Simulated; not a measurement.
Computed with an electronic-structure code, DFT PBE, scalar-relativistic, plane waves, PAW. All cells share a 420 eV cutoff and Γ-centred k meshes spaced about 0.3 Å⁻¹ or finer (0.25 for metals, 2π included). No spin polarisation.

This relaxed CsCd2 cell comes from a structure search over trial cells.

Space group P6/mmm (No. 191). a = 5.200 Å, b = 5.200 Å, c = 5.616 Å, α = 90.00°, β = 90.00°, γ = 120.00°
```csv
atom,site,symmetry,x,y,z
Cs,1a,6/mmm,0.0000,0.0000,0.0000
Cd,2d,-6m2,0.3333,0.6667,0.5000
```

Question: Does it survive phonon and random-displacement tests?

Answer: As far as tested, yes. The phonons on a 2×2×1 q mesh of the computed 3-atom cell show no imaginary mode. (Phonon run: 12×12×8 k mesh, Gaussian smearing of 0.10 eV.) After random moves of the atoms it relaxes back. The optical modes at Γ run from 47 to 93 cm⁻¹, and the highest mode on the mesh lies at 97 cm⁻¹. The cell is of the AlB2 type. Cs has 12 Cd at 4.11 Å and 6 Cs at 5.20 Å; Cd has 3 Cd at 3.00 Å and 6 Cs at 4.11 Å. The phonon run warned that its eigensolver hadn't fully converged.

Phonons of metals hang on the k mesh and the smearing.

Wall time of the runs, where recorded: PBE cell relaxation (3 atoms), 2.5 min on one thread; PBE phonon run, 12 min on 3 threads. They ran on AMD EPYC (Zen 3). The times give a sense of scale, and aren't a controlled comparison. The hosts were shared, so the times are rough. The program was a development build.
